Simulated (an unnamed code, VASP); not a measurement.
## Si27AsC26 (As_C): VASP beside the unnamed code

Aim: how closely do two programs agree when they are given the same cell, functional and k mesh? Of the first pair: The structure shown is the start of the unnamed-code relaxation below; VASP solves that cell, so the two are compared at the walk's first step.

Main program and level: unnamed code; plane waves, with VASP 6.6.1 beside it; r2SCAN.

**1. The structure**

The cell holds 54 atoms: 27 Si, 26 C and 1 As. Cell: a = 9.242 Å, b = 9.242 Å, c = 9.242 Å, α = 60.0°, β = 60.0°, γ = 60.0°. It derives from SiC (SiC (F-43m)). Nearest the centre at fractional (0.417, 0.417, 0.417): As54 at 0.05 Å, Si17 at 1.87 Å, Si14 at 1.88 Å, Si23 at 1.88 Å, Si15 at 1.90 Å, C35 at 3.04 Å, C49 at 3.05 Å, C41 at 3.06 Å. The cell carries charge −1.

**2. The unnamed code: relaxation, r2SCAN**

The unnamed code runs on its PAW soft_1 files.

The two programs are compared at the cell with which this relaxation starts, whose forces are those of its first step.

Input file input.yaml:

```yaml
crystal:
  lattice:
    - [0.0, 6.53488873, 6.53488873]
    - [6.53488873, 0.0, 6.53488873]
    - [6.53488873, 6.53488873, 0.0]
  atoms:
    - { symbol: Si, position: [0.0, 0.0, 0.0] }
    - { symbol: C, position: [0.08333333, 0.08333333, 0.08333333] }
    - { symbol: Si, position: [0.0, 0.0, 0.33333333] }
    - { symbol: C, position: [0.08333333, 0.08333333, 0.41666667] }
    - { symbol: Si, position: [0.0, 0.0, 0.66666667] }
    - { symbol: C, position: [0.08333333, 0.08333333, 0.75] }
    - { symbol: Si, position: [0.0, 0.33333333, 0.0] }
    - { symbol: C, position: [0.08333333, 0.41666667, 0.08333333] }
    - { symbol: Si, position: [0.0, 0.33333333, 0.33333333] }
    - { symbol: C, position: [0.08333333, 0.41666667, 0.41666667] }
    - { symbol: Si, position: [0.0, 0.33333333, 0.66666667] }
    - { symbol: C, position: [0.08333333, 0.41666667, 0.75] }
    - { symbol: Si, position: [0.0, 0.66666667, 0.0] }
    - { symbol: C, position: [0.08333333, 0.75, 0.08333333] }
    - { symbol: Si, position: [0.0, 0.66666667, 0.33333333] }
    - { symbol: C, position: [0.08333333, 0.75, 0.41666667] }
    - { symbol: Si, position: [0.0, 0.66666667, 0.66666667] }
    - { symbol: C, position: [0.08333333, 0.75, 0.75] }
    - { symbol: Si, position: [0.33333333, 0.0, 0.0] }
    - { symbol: C, position: [0.41666667, 0.08333333, 0.08333333] }
    - { symbol: Si, position: [0.33333333, 0.0, 0.33333333] }
    - { symbol: C, position: [0.41666667, 0.08333333, 0.41666667] }
    - { symbol: Si, position: [0.33333333, 0.0, 0.66666667] }
    - { symbol: C, position: [0.41666667, 0.08333333, 0.75] }
    - { symbol: Si, position: [0.33333333, 0.33333333, 0.0] }
    - { symbol: C, position: [0.41666667, 0.41666667, 0.08333333] }
    - { symbol: Si, position: [0.33333333, 0.33333333, 0.33333333] }
    - { symbol: As, position: [0.41666667, 0.41666667, 0.41666667] }
    - { symbol: Si, position: [0.33333333, 0.33333333, 0.66666667] }
    - { symbol: C, position: [0.41666667, 0.41666667, 0.75] }
    - { symbol: Si, position: [0.33333333, 0.66666667, 0.0] }
    - { symbol: C, position: [0.41666667, 0.75, 0.08333333] }
    - { symbol: Si, position: [0.33333333, 0.66666667, 0.33333333] }
    - { symbol: C, position: [0.41666667, 0.75, 0.41666667] }
    - { symbol: Si, position: [0.33333333, 0.66666667, 0.66666667] }
    - { symbol: C, position: [0.41666667, 0.75, 0.75] }
    - { symbol: Si, position: [0.66666667, 0.0, 0.0] }
    - { symbol: C, position: [0.75, 0.08333333, 0.08333333] }
    - { symbol: Si, position: [0.66666667, 0.0, 0.33333333] }
    - { symbol: C, position: [0.75, 0.08333333, 0.41666667] }
    - { symbol: Si, position: [0.66666667, 0.0, 0.66666667] }
    - { symbol: C, position: [0.75, 0.08333333, 0.75] }
    - { symbol: Si, position: [0.66666667, 0.33333333, 0.0] }
    - { symbol: C, position: [0.75, 0.41666667, 0.08333333] }
    - { symbol: Si, position: [0.66666667, 0.33333333, 0.33333333] }
    - { symbol: C, position: [0.75, 0.41666667, 0.41666667] }
    - { symbol: Si, position: [0.66666667, 0.33333333, 0.66666667] }
    - { symbol: C, position: [0.75, 0.41666667, 0.75] }
    - { symbol: Si, position: [0.66666667, 0.66666667, 0.0] }
    - { symbol: C, position: [0.75, 0.75, 0.08333333] }
    - { symbol: Si, position: [0.66666667, 0.66666667, 0.33333333] }
    - { symbol: C, position: [0.75, 0.75, 0.41666667] }
    - { symbol: Si, position: [0.66666667, 0.66666667, 0.66666667] }
    - { symbol: C, position: [0.75, 0.75, 0.75] }
  host:
    repeats: [3, 3, 3]
    atoms:
      - { symbol: Si, position: [0.0, 0.0, 0.0] }
      - { symbol: C, position: [0.25, 0.25, 0.25] }
total_charge: -1
basis:
  ecutwfc: 500
  xc_grid: 2
hamiltonian:
  xc: r2scan
  pseudopotentials: { kind: paw, paw: { folder: soft_1 } }
kpoints:
  mp_grid: { grid: [2, 2, 2], shift: [0.5, 0.5, 0.5] }
magnetization:
  spin_polarized: true
  initial_magnetization: 2
  spin_locking: { lock_magnetization: hard }
scf:
  occupations: { method: fixed }
  max_iter: 60
output:
  forces: true
  charged_corrections:
    epsilon: 7.06
    static_epsilon: 10.43
    defect_position: [0.416667, 0.416667, 0.416667]
relax:
  f_tol: 0.02
  max_steps: 80
  random_displacement: { amplitude: 0.05, seed: 7414 }
checkpoint:
  write: "../qm1_M2.relax.run"
  compress: false
  write_wavefunctions: true
  write_every: 100000
```

The run is started by

```console
dft run input.yaml --threads 4 --pin off --max-ram 7536MiB --backend cpu --events-out ev --progress --plain --runs-dir out
```

Numbers of over 12 decimals in the logs are rounded to 6 here.

What it wrote:

```text
Warning: This run holds its total moment fixed (magnetization.spin_locking.lock_magnetization: hard) and mixes its density by anderson or broyden (scf.mixing.algorithm, typed or taken by auto). Slabs with a fixed moment have converged under broyden above another state at the same moment, at the default mixing steps and at smaller ones, and under scf.lower_state_search: standard, light or off a state that such a mixer [...]
Engine: dft, aarch64-unknown-linux-gnu
Pseudopotentials: kind: paw
Pseudopotential: Si, paw, valence charge 4, recommended cutoff 500 eV (meta_gga), soft_1/Si.paw
Pseudopotential: C, paw, valence charge 4, recommended cutoff 500 eV (meta_gga), soft_1/C.paw
Pseudopotential: As, paw, valence charge 15, recommended cutoff 500 eV (meta_gga), soft_1/As.paw
Functional definition: r2SCAN
  parameter k0 = 0.174
  parameter k1 = 0.065
  parameter a1 = 4.9479
  exchange = r2scan_x(k0 = k0, k1 = k1, a1 = a1)
  correlation = r2scan_c
Crystal: 54 atoms, lattice volume = 558.142 Å³
Basis set: ecut = 500 eV, 14163 PW (Γ), exchange–correlation on 144×144×144 points (8 copies of the dense FFT grid, shifted against one another)
Bands: 169, of which v1, the nominal top of the filled ones, is band 114 counted from 1 (113 counted from 0)
Symmetry: 1 space group operations
k-points: 4 of 8 (time reversal used)
Non-local potential: Si, projectors of the file, l = 0: 2, l = 1: 2, l = 2: 1
Non-local potential: C, projectors of the file, l = 0: 2, l = 1: 2, l = 2: 1
Non-local potential: As, projectors of the file, l = 0: 2, l = 1: 2, l = 2: 3, l = 3: 1
PAW form: soft (Blöchl's): semilocal exchange-correlation on the pseudo side does not see the compensation charge
PAW frozen core: Si, regenerated for the run's functional (the file was generated under x = pbe(κ = 0.804, μ = 0.219515), c = pbe(β = 0.066725))
PAW frozen core: C, regenerated for the run's functional (the file was generated under x = pbe(κ = 0.804, μ = 0.219515), c = pbe(β = 0.066725))
PAW frozen core: As, regenerated for the run's functional (the file was generated under x = pbe(κ = 0.804, μ = 0.219515), c = pbe(β = 0.066725))
PAW one-centre angular grid: Si, 302 points (default); XC on 160 Gauss nodes
PAW one-centre angular grid: C, 302 points (default); XC on 219 of its mesh's 2255 points in the sphere
PAW one-centre angular grid: As, 590 points (default); XC on 160 Gauss nodes
Initial density: superposition of atomic densities (chi_scale 0.1, normalization cell)
Starting moments: Σ|m| = 2 μB on 54 of 54 sites
Initial wavefunctions: pseudopotential atomic-orbital guess
Functional: x = r2scan, c = r2scan; τ floored in thin density (d = 2e-4 eV/Å³)
SCF iter   1: F=—  HF=-28687.461547 eV  |F-HF|=—  |Δ(HF+E_count)|=         —  Δρ=7.14e-2 (↑6.93e-2 ↓7.14e-2)  dr2=1.36e2  dr2_τ=3.65e0  dr2_m=2.20e-2  M=2.000 μB ∫|m|=2.000 μB  β_m=1.20  ethr=3.10e-3  ⟨swp⟩=5.8  Hψ=4672  notcnv=0  defer=408
preconditioner: auto → Resta (q_TF=auto, 2.350 Å⁻¹)  ε∞=3.9  [insulator: Δε(μ)=0.195 eV  Ē_g=13.696 eV  n_scr=112 (ndim 8)  ℏωp=23.2 eV  f_vac=0.000  ε∞_Penn≈3.9]
spin=Collinear: Resta preconditioning applied to the charge; magnetization (m = ρ↑ − ρ↓) channel mixes plain (no charge-response kernel on spin).
SCF iter   2: F=—  HF=-28661.453767 eV  |F-HF|=—  |Δ(HF+E_count)|=    2.60e1  Δρ=4.14e-2 (↑4.12e-2 ↓4.14e-2)  dr2=4.49e1  dr2_τ=1.84e-1  dr2_m=1.04e-3  M=2.000 μB ∫|m|=2.029 μB  β_m=1.20  ethr=3.10e-3  ⟨swp⟩=3.0  Hψ=2341  notcnv=0  defer=414  κ⁻¹=1.0e0(r=1)
SCF iter   3: F=—  HF=-28652.939576 eV  |F-HF|=—  |Δ(HF+E_count)|=    8.51e0  Δρ=1.58e-2 (↑1.58e-2 ↓1.58e-2)  dr2=3.84e0  dr2_τ=1.71e-2  dr2_m=2.58e-4  M=2.000 μB ∫|m|=2.077 μB  β_m=1.20  ethr=3.10e-3  ⟨swp⟩=3.0  Hψ=2119  notcnv=0  defer=412  κ⁻¹=6.2e-2(r=2)
SCF iter   4: F=—  HF=-28653.283584 eV  |F-HF|=—  |Δ(HF+E_count)|=   3.44e-1  Δρ=1.04e-2 (↑1.04e-2 ↓1.04e-2)  dr2=1.38e0  dr2_τ=7.21e-3  dr2_m=4.93e-5  M=2.000 μB ∫|m|=2.073 μB  β_m=1.20  ethr=1.68e-3  ⟨swp⟩=3.0  Hψ=2036  notcnv=0  defer=417  κ⁻¹=3.6e-3(r=3)
SCF iter   5: F=—  HF=-28653.509264 eV  |F-HF|=—  |Δ(HF+E_count)|=   2.26e-1  Δρ=1.21e-3 (↑1.18e-3 ↓1.21e-3)  dr2=2.98e-2  dr2_τ=4.13e-4  dr2_m=1.52e-4  M=2.000 μB ∫|m|=2.061 μB  β_m=1.20  ethr=6.05e-4  ⟨swp⟩=3.5  Hψ=1861  notcnv=0  defer=420  κ⁻¹=8.4e-5(r=4)
[...]
k-point 2 ↑: bands = [... 110 lower, 9.0482, 9.4359, 9.5895, 11.4994, 12.5781, 12.9661, 13.2369, 13.5432, ... 51 higher]
  k-point 3 ↓: bands = [... 110 lower, 9.0685, 9.4836, 9.6062, 11.8258, 13.0090, 13.1439, 13.5326, 13.6937, ... 51 higher]
--- Relaxed structure (16 steps of the walk, 13 accepted, 0 SCFs on fresh bases) ---
  F+E_penalty+E_count = -28661.87555156 eV   max|allowed force component| = 9.343e-3 eV/Å
  atoms:
    - { symbol: Si, position: [0.000870075, -0.000599314, -0.000162222] }
    - { symbol: C, position: [0.084028, 0.082842, 0.083314] }
    - { symbol: Si, position: [0.000429884, 0.000187305, 0.333496] }
    - { symbol: C, position: [0.082805, 0.081549, 0.418297] }
    - { symbol: Si, position: [0.000511836, -0.000497233, 0.666877] }
    - { symbol: C, position: [0.083985, 0.083173, 0.749959] }
    - { symbol: Si, position: [0.000327254, 0.333043, 0.000667468] }
    - { symbol: C, position: [0.082821, 0.417756, 0.082025] }
    - { symbol: Si, position: [0.00433222, 0.331179, 0.331700] }
    - { symbol: C, position: [0.076329, 0.418428, 0.418919] }
    - { symbol: Si, position: [-0.000246144, 0.332907, 0.667299] }
    - { symbol: C, position: [0.079025, 0.416609, 0.754382] }
    - { symbol: Si, position: [0.000485711, 0.666385, -2.0783891407527566e-5] }
    - { symbol: C, position: [0.083951, 0.749473, 0.083676] }
    - { symbol: Si, position: [-0.000254136, 0.666783, 0.333430] }
    - { symbol: C, position: [0.078955, 0.753903, 0.417147] }
    - { symbol: Si, position: [0.000425823, 0.666578, 0.667109] }
    - { symbol: C, position: [0.083910, 0.749700, 0.750183] }
    - { symbol: Si, position: [0.334319, -0.000747887, -0.000160034] }
    - { symbol: C, position: [0.418357, 0.081686, 0.082154] }
    - { symbol: Si, position: [0.332274, 0.00339, 0.332096] }
    - { symbol: C, position: [0.419508, 0.075273, 0.419083] }
    - { symbol: Si, position: [0.333512, -0.00119326, 0.667587] }
    - { symbol: C, position: [0.417682, 0.078190, 0.754075] }
    - { symbol: Si, position: [0.332311, 0.331618, 0.00390509] }
    - { symbol: C, position: [0.419523, 0.418610, 0.075774] }
    - { symbol: Si, position: [0.316682, 0.315609, 0.316085] }
    - { symbol: As, position: [0.415585, 0.413234, 0.413586] }
    - { symbol: Si, position: [0.322106, 0.321378, 0.702580] }
    - { symbol: C, position: [0.417256, 0.416321, 0.755029] }
    - { symbol: Si, position: [0.333482, 0.667099, -0.000679803] }
    - { symbol: C, position: [0.417731, 0.753543, 0.078658] }
    - { symbol: Si, position: [0.321999, 0.702308, 0.321805] }
    - { symbol: C, position: [0.417278, 0.754510, 0.416834] }
    - { symbol: Si, position: [0.333462, 0.666523, 0.667024] }
    - { symbol: C, position: [0.417153, 0.749634, 0.750139] }
    - { symbol: Si, position: [0.667383, -0.000646456, -0.000147731] }
    - { symbol: C, position: [0.750478, 0.083007, 0.083530] }
    - { symbol: Si, position: [0.667789, -0.00118948, 0.333290] }
    - { symbol: C, position: [0.754631, 0.077609, 0.417573] }
    - { symbol: Si, position: [0.667666, -0.000716289, 0.667488] }
    - { symbol: C, position: [0.750684, 0.083082, 0.750131] }
    - { symbol: Si, position: [0.667822, 0.332742, -0.000677208] }
    - { symbol: C, position: [0.754574, 0.417090, 0.078146] }
    - { symbol: Si, position: [0.705360, 0.320369, 0.320903] }
    - { symbol: C, position: [0.755293, 0.416521, 0.417014] }
    - { symbol: Si, position: [0.667515, 0.332609, 0.667094] }
    - { symbol: C, position: [0.750650, 0.416038, 0.750209] }
    - { symbol: Si, position: [0.667716, 0.667010, -0.000229672] }
    - { symbol: C, position: [0.750672, 0.749635, 0.083607] }
    - { symbol: Si, position: [0.667529, 0.666609, 0.333112] }
    - { symbol: C, position: [0.750660, 0.749723, 0.416510] }
    - { symbol: Si, position: [0.667416, 0.665971, 0.666396] }
    - { symbol: C, position: [0.750527, 0.749599, 0.750097] }
```

It took 17 min on 4 threads of Arm Neoverse V1, shared host; peak memory 3.4 GiB.

Reading the cycles: dr2 is the Hartree energy of the density residual (eV), the measure of convergence; HF is the Harris–Foulkes estimate of the energy, which meets the free energy F at convergence.

**3. VASP: single point, r2SCAN, start cell, pair 1**

The same cell, functional and mesh now go to VASP, with its own data sets.

Lines of VASP's logs that name or quote its potential files are left out.

Input file INCAR:

```
SYSTEM = Si27AsC26
PREC = Accurate
ENCUT = 580
EDIFF = 1E-06
NELM = 200
ISMEAR = 0
SIGMA = 0.01
LREAL = Auto
ALGO = Normal
METAGGA = R2SCAN
LASPH = .TRUE.
NELECT = 218
NBANDS = 146
ISPIN = 2
MAGMOM = 0.01 0.01 0.01 0.01 0.01 0.01 0.01 0.01 0.01 0.01 0.01 0.01 0.01 0.03 0.01 0.01 0.01 0.01 0.01 0.01 0.01 0.01 0.01 0.01 0.01 0.01 0 0.01 0.01 0 0.01 0.02 0 0.01 0 0.01 0.01 0.02 0 0.02 0.01 0 0.01 0.01 0.01 0 0 0 0.01 0 0 0 0 0.01
LORBIT = 11
LWAVE = .FALSE.
LCHARG = .FALSE.
ISIF = 2
ISYM = 0
NUPDOWN = 2
GGA_COMPAT = .FALSE.
LMIXTAU = .TRUE.
```

Input file POSCAR:

```
Si27AsC26
1.0
    0.0000000000      6.5348887282      6.5348887282
    6.5348887282      0.0000000000      6.5348887282
    6.5348887282      6.5348887282      0.0000000000
Si C As
27 26 1
Direct
    0.0017712620      0.0015983440      0.0031717449
    0.9974014860      0.0066056213      0.3315816214
    0.9993689258      0.9944077089      0.6678412107
    0.9961778232      0.3330193658      0.9978681351
    0.9966644421      0.3397469479      0.3326729177
    0.9994497994      0.3342005642      0.6718670635
    0.0045080339      0.6669482345      0.9939534548
    0.0058260365      0.6674694370      0.3310148940
    0.0019155644      0.6609827925      0.6713315532
    0.3358198726      0.0017332353      0.0023874163
    0.3354310366      0.0051225815      0.3306808409
    0.3342823560      0.0032023499      0.6689937934
    0.3315800911      0.3381173103      0.0022254396
    0.3390763932      0.3335359775      0.3283804192
    0.3305991257      0.3288702516      0.6686457385
    0.3275369465      0.6701444634      0.0034132945
    0.3299232917      0.6644636474      0.3325130833
    0.3302350797      0.6648595991      0.6650178267
    0.6608023762      0.0046349680      0.9996368722
    0.6642795586      0.9964522732      0.3396657682
    0.6647106295      0.9948161321      0.6691517150
    0.6695333589      0.3277137667      0.9986419050
    0.6661675785      0.3343951352      0.3277131546
    0.6730799380      0.3316071000      0.6630102945
    0.6631225381      0.6711280302      0.0031230830
    0.6730685376      0.6661127956      0.3301347719
    0.6718520670      0.6623033199      0.6637780199
    0.0859414021      0.0876511481      0.0777359066
    0.0771625227      0.0869446327      0.4193861004
    0.0829834329      0.0802237837      0.7471055290
    0.0849904295      0.4166306594      0.0773035351
    0.0807895929      0.4200385216      0.4207447310
    0.0815169197      0.4165824566      0.7561189188
    0.0844756541      0.7556806558      0.0790027224
    0.0883813059      0.7471522780      0.4189228178
    0.0792923218      0.7472265716      0.7510301558
    0.4211596577      0.0774847929      0.0827402765
    0.4227548647      0.0803276110      0.4170862142
    0.4163771738      0.0882399875      0.7511354369
    0.4106154843      0.4161383021      0.0866370528
    0.4227336707      0.4147997943      0.7457287649
    0.4102046127      0.7524739448      0.0841632540
    0.4226259413      0.7452859111      0.4159180995
    0.4176797974      0.7472505200      0.7557899155
    0.7552037541      0.0777351415      0.0836798487
    0.7533220847      0.0868213712      0.4157264359
    0.7486089976      0.0777359066      0.7541481890
    0.7492810059      0.4112642329      0.0841466508
    0.7492126804      0.4168324226      0.4116061668
    0.7557091185      0.4148052266      0.7508219656
    0.7494679257      0.7477603221      0.0797492538
    0.7537587409      0.7460392522      0.4205561279
    0.7530956845      0.7460599105      0.7463554014
    0.4157440338      0.4120700615      0.4161604142
```

Input file KPOINTS:

```
Points of the shifted mesh
8
Reciprocal
 0.2500000000  0.2500000000  0.2500000000 1
 0.2500000000  0.2500000000  0.7500000000 1
 0.2500000000  0.7500000000  0.2500000000 1
 0.2500000000  0.7500000000  0.7500000000 1
 0.7500000000  0.2500000000  0.2500000000 1
 0.7500000000  0.2500000000  0.7500000000 1
 0.7500000000  0.7500000000  0.2500000000 1
 0.7500000000  0.7500000000  0.7500000000 1
```

PAW data sets: Si, C and As (PBE family, release 64).

The run is started by

```console
export OMP_NUM_THREADS=3
mpirun -np 1 vasp_std
```

What it wrote:

```text
[banner, memory and clock lines left out]
running    1 mpi-ranks, on    1 nodes
[...]
Offloading initialized ...    1 GPUs detected
[...]
|                                                                             |
|               ----> ADVICE to this user running VASP <----                  |
|                                                                             |
|     You enforced a specific xc type in the INCAR file but a different       |
|     [... a line on the potential file left out ...]
|     I HOPE YOU KNOW WHAT YOU ARE DOING!                                     |
|                                                                             |

 LDA part: xc-table for (None), standard interpolation
 POSCAR, INCAR and KPOINTS ok, starting setup
[...]
entering main loop
       N       E                     dE             d eps       ncg     rms          rms(c)
DAV:   1     0.651162264958E+03    0.65116E+03   -0.11009E+05  4672   0.152E+03
DAV:   2    -0.501209761261E+03   -0.11524E+04   -0.10965E+04  5744   0.256E+02
DAV:   3    -0.581170262125E+03   -0.79961E+02   -0.79038E+02  5616   0.634E+01
DAV:   4    -0.583000849194E+03   -0.18306E+01   -0.18206E+01  5704   0.104E+01
DAV:   5    -0.583043998047E+03   -0.43149E-01   -0.43093E-01  5640   0.155E+00BRMIX: very serious problems
 the old and the new charge density differ
 old charge density:   217.00000 new  218.00000
    0.484E+01
DAV:   6    -0.501715701647E+03    0.81328E+02   -0.12340E+02  5424   0.220E+01    0.277E+01
DAV:   7    -0.502497332874E+03   -0.78163E+00   -0.17792E+01  5800   0.859E+00    0.123E+01
DAV:   8    -0.502699639435E+03   -0.20231E+00   -0.70964E-01  5344   0.241E+00    0.266E+00
DAV:   9    -0.502721111105E+03   -0.21472E-01   -0.12839E-01  5376   0.918E-01    0.914E-01
[...]
DAV:  13    -0.502723538558E+03   -0.28349E-04   -0.13613E-04  5616   0.297E-02    0.715E-02
DAV:  14    -0.502723545198E+03   -0.66400E-05   -0.12992E-05  5312   0.108E-02    0.301E-02
DAV:  15    -0.502723544628E+03    0.56960E-06   -0.73616E-06  5232   0.795E-03
   1 F= -.50272354E+03 E0= -.50272348E+03  d E =-.138489E-03  mag=     2.0000
```

Parts of OUTCAR (step 3):

```text
  FREE ENERGIE OF THE ION-ELECTRON SYSTEM (eV)
  ---------------------------------------------------
  free  energy   TOTEN  =      -502.7235446281 eV

  energy  without entropy=     -502.7234061388  energy(sigma->0) =     -502.72347538

 magnetization (x)
# of ion       s       p       d       tot
------------------------------------------
    1        0.001   0.005   0.000   0.006
    2        0.002   0.011   0.000   0.012
    3        0.001   0.005   0.000   0.006
    4        0.001   0.010   0.000   0.011
    5        0.001   0.009   0.000   0.011
    6        0.002   0.007   0.000   0.009
    7        0.001   0.005   0.000   0.006
    8        0.002   0.008   0.000   0.010
    9        0.002   0.007   0.000   0.009
   10        0.001   0.010   0.000   0.012
   11        0.001   0.010   0.000   0.011
   12        0.002   0.007   0.000   0.009
   13        0.002   0.011   0.000   0.013
[...]
--------------------------------------------------
tot          0.171   0.221   0.059   0.451
```

The run ends at a pressure of 13.53 GPa, with forces up to 16 eV/Å.

[end of part 1 of 2]

[Lines on the potential files, build, host, timing and source positions are cut from VASP's logs without a mark.]

[Logs are printed without paths, hosts, clocks, repeated set-up lines and the standing remarks that a program may print on its own settings, such as how far it seeks lower states.]

[Hosts, paths, dates, database ids (printed as entryN), source tags and the programs' standing remarks are cut or masked in the printed files.]

[VASP runs that did not converge can be left out without a line of their own.]
